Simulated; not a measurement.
# SiTe (P1): convergence with wavefunction cutoff

Aim: find how far wavefunction cutoff must go before the results for SiTe settle, at r2SCAN. This setting moves, with any that are tied to it; all else stays.

All numbers are computed with an electronic-structure code; they aren't measurements. Logs are shortened: lines on timing, memory, paths and dates and some standing lists are left out, and cuts for length are marked.

## 1. The cell of the first run

The typed cell holds 2 atoms: a = 3.768 Å, b = 3.768 Å, c = 3.768 Å, α = 90.00°, β = 90.00°, γ = 90.00°.

The cell was built by a generator and needn't be a form met in nature.

The cell isn't the ideal one: atoms moved at random, drawn with an rms of 0.05 Å.

## 2. With wavefunction cutoff 400 eV

input.yaml

```yaml
crystal:
  lattice:
    - [3.7679526, 0.0, 0.0]
    - [0.0, 3.7679526, 0.0]
    - [0.0, 0.0, 3.7679526]
  atoms:
    - { symbol: Si, position: [-0.009285, 0.00598, 0.007555] }
    - { symbol: Te, position: [0.496681, 0.513314, 0.510242] }
hamiltonian:
  xc: r2scan
  pseudopotentials: { kind: nc, accuracy: standard }
kpoints:
  mp_grid: { grid: [5, 5, 5] }
scf:
  occupations: { method: gaussian, width: 0.05 }
output:
  forces: true
  stress: true
  eigenvalues: true
basis:
  ecutwfc: "400 eV"
```

Potentials or basis: PseudoDojo standard (PBE files).

The run is started by

```bash
> dft run input.yaml --threads 2 --pin off --max-ram 5632MiB --backend cpu --events-out ev --progress --plain --runs-dir out
```

Standard output:

```text
Warning: basis.ecutwfc = 400 eV is below the records' recommended 1120 eV, and the density's cutoff is lower with it unless basis.ecutrho_ratio is high enough to keep the records' density cutoff: compare with a run at a higher cutoff
Warning: hamiltonian.xc reads the kinetic-energy density τ on the library's norm-conserving files, and those of Si, Te were made for PBE. This build holds files of Si, Te that were made for r²SCAN, which a deck under this functional can read where it names no table (hamiltonian.pseudopotentials.accuracy or source), types no xc_functional and has no exact exchange, max_exx_coeff or level of output.embedding that keeps them out. To compare such runs, type hamiltonian.pseudopotentials: {kind: paw, frozen_core: stored} on both or, where PAW refuses one, {kind: nc, accuracy: standard}
Warning: RAYON_NUM_THREADS=2 ignored (pool sized by the plan → 2); use --threads N
Engine: dft, aarch64-unknown-linux-gnu
Pseudopotentials: kind: nc
Pseudopotential: Si, nc, valence charge 4, recommended cutoff 489.804952 eV (normal), Si.nc.paw (PseudoDojo's, or run here from an input of PseudoDojo's; its table is named by hamiltonian.pseudopotentials.accuracy)
Pseudopotential: Te, nc, valence charge 16, recommended cutoff 1120 eV (normal), Te.nc.paw (PseudoDojo's, or run here from an input of PseudoDojo's; its table is named by hamiltonian.pseudopotentials.accuracy)
Functional definition: r2SCAN
  parameter k0 = 0.174
  parameter k1 = 0.065
  parameter a1 = 4.9479
  exchange = r2scan_x(k0 = k0, k1 = k1, a1 = a1)
  correlation = r2scan_c
Crystal: 2 atoms, lattice volume = 53.495 Å³
Basis set: ecut = 400 eV, 949 PW (Γ), exchange–correlation on 100×100×100 points (64 copies of the dense FFT grid, shifted against one another)
Bands: 14, of which v1, the nominal top of the filled ones, is band 10 counted from 1 (9 counted from 0)
Symmetry: 1 space group operations
Space group: P1 (ITA 1), of the structure as read, at distance tolerance 3.8e-5 Å
k-points: 63 of 125 (time reversal used)
Non-local potential: Si, projectors of the file, l = 0: 2, l = 1: 2, l = 2: 2
Non-local potential: Te, projectors of the file, l = 0: 3, l = 1: 2, l = 2: 2, l = 3: 2
Initial density: superposition of atomic densities (chi_scale 0.1, normalization cell, long waves kept (reshape's long-wave potential 0.00 eV rms))
Initial wavefunctions: pseudopotential atomic-orbital guess
Functional: x = r2scan, c = r2scan; τ floored in thin density (d = 2e-4 eV/Å³)
SCF iter   1: F=—  HF=-2928.300586 eV  |F-HF|=—  |Δ(HF+E_count)|=         —  Δρ=3.47e-1  dr2=1.72e1  dr2_τ=2.50e2  ethr=3.10e-3  ⟨swp⟩=5.3  Hψ=5427  notcnv=0
preconditioner: auto → none  [metal: Δε(μ)=0.001 eV  Ē_g=8.749 eV  σ=0.050 eV  W_gap=0.01  n_scr=6 (ndim 8)  ℏωp=16.1 eV  f_vac=0.000  D(μ)=1.44/eV (n_scr^D=6)  sad-step TF]
SCF iter   2: F=—  HF=-2920.076436 eV  |F-HF|=—  |Δ(HF+E_count)|=    8.22e0  Δρ=1.76e-1  dr2=4.31e0  dr2_τ=4.51e0  ethr=3.10e-3  ⟨swp⟩=3.0  Hψ=2451  notcnv=0  defer=6
SCF iter   3: F=—  HF=-2917.741967 eV  |F-HF|=—  |Δ(HF+E_count)|=    2.33e0  Δρ=1.08e-2  dr2=1.16e-1  dr2_τ=1.60e-1  ethr=3.10e-3  ⟨swp⟩=2.5  Hψ=1782  notcnv=0  defer=6
SCF iter   4: F=—  HF=-2917.711931 eV  |F-HF|=—  |Δ(HF+E_count)|=   3.00e-2  Δρ=6.19e-3  dr2=1.08e-2  dr2_τ=1.42e-1  ethr=5.78e-4  ⟨swp⟩=3.7  Hψ=1985  notcnv=0  defer=6
SCF iter   5: F=—  HF=-2917.710119 eV  |F-HF|=—  |Δ(HF+E_count)|=   1.81e-3  Δρ=2.02e-3  dr2=4.50e-4  dr2_τ=2.52e-2  ethr=5.42e-5  ⟨swp⟩=2.2  Hψ=1412  notcnv=0  defer=6
SCF iter   6: F=—  HF=-2917.710980 eV  |F-HF|=—  |Δ(HF+E_count)|=   8.62e-4  Δρ=2.75e-4  dr2=2.10e-5  dr2_τ=2.48e-4  ethr=2.25e-6  ⟨swp⟩=2.3  Hψ=1116  notcnv=0  defer=6
SCF iter   7: F=—  HF=-2917.711000 eV  |F-HF|=—  |Δ(HF+E_count)|=   2.01e-5  Δρ=4.91e-5  dr2=1.38e-6  dr2_τ=1.58e-6  ethr=1.05e-7  ⟨swp⟩=2.3  Hψ=1418  notcnv=0  defer=6
SCF iter   8: F=—  HF=-2917.711000 eV  |F-HF|=—  |Δ(HF+E_count)|=   5.97e-7  Δρ=1.20e-5  dr2=2.15e-8  dr2_τ=2.60e-6  ethr=5.00e-10  ⟨swp⟩=7.8  Hψ=5263  notcnv=0
SCF iter   9: F=—  HF=-2917.711000 eV  |F-HF|=—  |Δ(HF+E_count)|=   2.85e-7  Δρ=2.80e-6  dr2=1.48e-9  dr2_τ=1.04e-7  ethr=1.07e-10  ⟨swp⟩=4.0  Hψ=2864  notcnv=0
SCF iter  10: F=-2917.711000 eV  HF=-2917.711000 eV  |F-HF|=7.28e-12  |Δ(HF+E_count)|=   1.28e-8  Δρ=2.69e-7  dr2=4.74e-11  dr2_τ=1.51e-11  ethr=7.40e-12  ⟨swp⟩=3.1  Hψ=2404  notcnv=0
SCF 1 converged in 10 iterations: F = -2917.711000 eV  dr2 = 4.74e-11
SCF converged after 10 iterations
Free energy (F): -2917.711000 eV
Harris-Foulkes:  -2917.711000 eV  (|F-HF|=7.28e-12)
Internal energy: -2917.709196 eV  (E = F + TS)
E sigma→0 (E₀):  -2917.710098 eV
Entropy (-TS):   -0.001804 eV (-0.902 meV/atom)
Fermi energy:    8.098685 eV
--- Per-component energies (eV) ---
  E_band       = -246.416537
  E_kinetic    = 1390.215661
  E_local      = -2041.662899  (includes V_loc(G=0)·N_el)
  E_nonlocal   = -589.664733
  E_hartree    = 718.626168
  E_xc         = -724.478887
  E_vxc        = -481.373373  (∫ρ·V_xc dr)
  E_vtau       = 38.816606  (kinetic-family band-sum trace: ∫τ·v_τ [+ j·A + Jᵃ·Aᵃ] dr)
  E_ewald      = -1670.744506
  E_smearing   = -0.001804  (= −TS)
  E_closure    = -0.000000  (closes the sum)
  Σ components = -2917.711000   (vs F -2917.711000, Δ=0.00e0)
--- Forces (eV/Å), atoms counted from 1 ---
  atom   1  Si    -0.08455230    -0.10393651    -0.03808229
  atom   2  Te     0.08456107     0.10394393     0.03808964
  max |Σ_I F_I| component: 8.77e-6 eV/Å
--- Stress (GPa, compression-positive) ---
       -6.123271      -0.016370      -0.005697
       -0.016370      -6.109935      -0.007149
       -0.005697      -0.007149      -6.144059
  P = ⅓ Tr σ = -6.1258 GPa (-61.258 kbar)
--- Band table (eV; the first three rows and the last of 63) ---
  k-point 0: bands = ["-27.0991", "-27.0989", "-27.0988", "-26.8495", "-26.8489", "-5.2720", "2.2217", "6.2920", "6.2932", "6.2945", "12.5421", "12.5841", "12.8112", "12.8495"]
  k-point 1: bands = ["-27.9207", "-27.8865", "-27.8863", "-27.7819", "-27.6896", "-4.9687", "1.3322", "6.3131", "6.6628", "6.6638", "11.3480", "11.8986", "11.9135", "12.9857"]
  k-point 2: bands = ["-27.7687", "-27.4985", "-27.3519", "-27.2294", "-27.2292", "-4.2974", "-0.1930", "7.1977", "7.6002", "7.6009", "9.0548", "10.2370", "10.2401", "14.0924"]
  k-point 62: bands = ["-28.1060", "-27.8180", "-27.7134", "-27.5468", "-27.5131", "-3.8302", "0.4438", "4.8383", "6.2744", "6.2907", "8.8905", "10.9626", "11.4616", "16.7239"]
```

Run time: 6.7 s. Hardware: 2 threads of Arm Neoverse V1, shared host; peak memory 0.34 GiB.

What came out:

- Free energy: -2917.7110 eV
- Pressure: -6.1 GPa
- Largest force: 0.139 eV/Å
- Band gap on the k mesh: none (metal or under the smearing width)

## 3. With wavefunction cutoff 500 eV

input.yaml, as its differences from that of step 2:

```diff
@@ -20,2 +20,2 @@
 basis:
-  ecutwfc: "400 eV"
+  ecutwfc: "500 eV"
```

Potentials or basis: PseudoDojo standard (PBE files).

The run is started by

```bash
> dft run input.yaml --threads 2 --pin off --max-ram 5632MiB --backend cpu --events-out ev --progress --plain --runs-dir out
```

It took 8.2 s on 2 threads of Arm Neoverse V1, shared host; peak memory 0.39 GiB.

What came out:

- Free energy: -2976.9729 eV
- Pressure: -6.5 GPa
- Largest force: 0.117 eV/Å
- Band gap on the k mesh: none (metal or under the smearing width)

## 4. With wavefunction cutoff 600 eV

input.yaml, as its differences from that of step 3:

```diff
@@ -20,2 +20,2 @@
 basis:
-  ecutwfc: "500 eV"
+  ecutwfc: "600 eV"
```

The run is started by

```bash
> dft run input.yaml --threads 2 --pin off --max-ram 5632MiB --backend cpu --events-out ev --progress --plain --runs-dir out
```

Wall time 9.5 s (2 threads of Arm Neoverse V1, shared host); peak memory 0.42 GiB.

What came out:

- Free energy: -3000.1747 eV
- Pressure: -6.0 GPa
- Largest force: 0.113 eV/Å
- Band gap on the k mesh: none (metal or under the smearing width)

## 5. With wavefunction cutoff 700 eV

input.yaml, as its differences from that of step 4:

```diff
@@ -20,2 +20,2 @@
 basis:
-  ecutwfc: "600 eV"
+  ecutwfc: "700 eV"
```

The run is started by

```bash
> dft run input.yaml --threads 2 --pin off --max-ram 5632MiB --backend cpu --events-out ev --progress --plain --runs-dir out
```

It took 13 s on 2 threads of Arm Neoverse V1, shared host; peak memory 0.47 GiB.

Results:

* Free energy: -3007.2990 eV
* Pressure: -5.7 GPa
* Largest force: 0.112 eV/Å
* Band gap on the k mesh: none (metal or under the smearing width)

## 6. With wavefunction cutoff 850 eV

input.yaml, as its differences from that of step 5:

```diff
@@ -20,2 +20,2 @@
 basis:
-  ecutwfc: "700 eV"
+  ecutwfc: "850 eV"
```

Potentials or basis: PseudoDojo standard (PBE files).

The run is started by

```bash
> dft run input.yaml --threads 2 --pin off --max-ram 5632MiB --backend cpu --events-out ev --progress --plain --runs-dir out
```

Wall time 13 s (2 threads of Arm Neoverse V1, shared host); peak memory 0.43 GiB.

It converged, with:

```yaml
Free_energy: -3009.0345 eV
Pressure: -5.7 GPa
Largest_force: 0.112 eV/Å
Band_gap_on_the_k_mesh: none (metal or under the smearing width)
```

## 7. With wavefunction cutoff 1000 eV

input.yaml, as its differences from that of step 6:

```diff
@@ -20,2 +20,2 @@
 basis:
-  ecutwfc: "850 eV"
+  ecutwfc: "1000 eV"
```

The run is started by

```bash
> dft run input.yaml --threads 2 --pin off --max-ram 5632MiB --backend cpu --events-out ev --progress --plain --runs-dir out
```

Run time: 17 s. Hardware: 2 threads of Arm Neoverse V1, shared host; peak memory 0.51 GiB.

Results (log left out):

| Item | Value |
| --- | --- |
| Free energy | -3009.1059 eV |
| Pressure | -5.7 GPa |
| Largest force | 0.112 eV/Å |
| Band gap on the k mesh | none (metal or under the smearing width) |

## 8. With wavefunction cutoff 1200 eV

input.yaml, as its differences from that of step 7:

```diff
@@ -20,2 +20,2 @@
 basis:
-  ecutwfc: "1000 eV"
+  ecutwfc: "1200 eV"
```

The run is started by

```bash
> dft run input.yaml --threads 2 --pin off --max-ram 5632MiB --backend cpu --events-out ev --progress --plain --runs-dir out
```

Wall time 23 s (2 threads of Arm Neoverse V1, shared host); peak memory 0.63 GiB.

Results (log left out):

- Free energy: -3009.1074 eV
- Pressure: -5.7 GPa
- Largest force: 0.112 eV/Å
- Band gap on the k mesh: none (metal or under the smearing width)

## 9. With wavefunction cutoff 1400 eV

input.yaml, as its differences from that of step 8:

```diff
@@ -20,2 +20,2 @@
 basis:
-  ecutwfc: "1200 eV"
+  ecutwfc: "1400 eV"
```

Potentials or basis: PseudoDojo standard (PBE files).

The run is started by

```bash
> dft run input.yaml --threads 2 --pin off --max-ram 5632MiB --backend cpu --events-out ev --progress --plain --runs-dir out
```

Wall time 23 s (2 threads of Arm Neoverse V1, shared host); peak memory 0.72 GiB.

The run converged. Its results:

```
Free energy            : -3009.1082 eV
Pressure               : -5.7 GPa
Largest force          : 0.112 eV/Å
Band gap on the k mesh : none (metal or under the smearing width)
```

## 10. With wavefunction cutoff 1700 eV

input.yaml, as its differences from that of step 9:

```diff
@@ -20,2 +20,2 @@
 basis:
-  ecutwfc: "1400 eV"
+  ecutwfc: "1700 eV"
```

The run is started by

```bash
> dft run input.yaml --threads 2 --pin off --max-ram 5632MiB --backend cpu --events-out ev --progress --plain --runs-dir out
```

Wall time 36 s (2 threads of Arm Neoverse V1, shared host); peak memory 0.92 GiB.

It converged, with:

```
Free energy            : -3009.1097 eV
Pressure               : -5.7 GPa
Largest force          : 0.112 eV/Å
Band gap on the k mesh : none (metal or under the smearing width)
```

## 11. The series at a glance

```csv
wavefunction cutoff,"energy less the tightest run, at zero smearing (meV/atom)",pressure (GPa),largest force (eV/Å),SCF cycles,CPU time (s),peak memory (GiB)
400 eV,45699.35,-6.13,0.139,10,13,0.34
500 eV,16068.40,-6.54,0.117,9,16,0.39
600 eV,4467.51,-5.97,0.113,9,19,0.42
700 eV,905.33,-5.70,0.112,8,27,0.47
850 eV,37.61,-5.69,0.112,7,26,0.43
1000 eV,1.89,-5.67,0.112,7,33,0.51
1200 eV,1.17,-5.67,0.112,8,46,0.63
1400 eV,0.77,-5.68,0.112,7,46,0.72
1700 eV,0.00,-5.67,0.112,7,71,0.92
```

Against the tightest run, the energy stays within 1 meV/atom from 1400 eV on; the pressure stays within 0.1 GPa from 700 eV on; the largest force stays within 0.005 eV/Å from 500 eV on. The tightest run that finished is the yardstick and may itself not be fully converged.

Caveats: the meta-GGA runs on potentials made for a GGA; the potentials were made for another functional, which shifts forces and pressure.
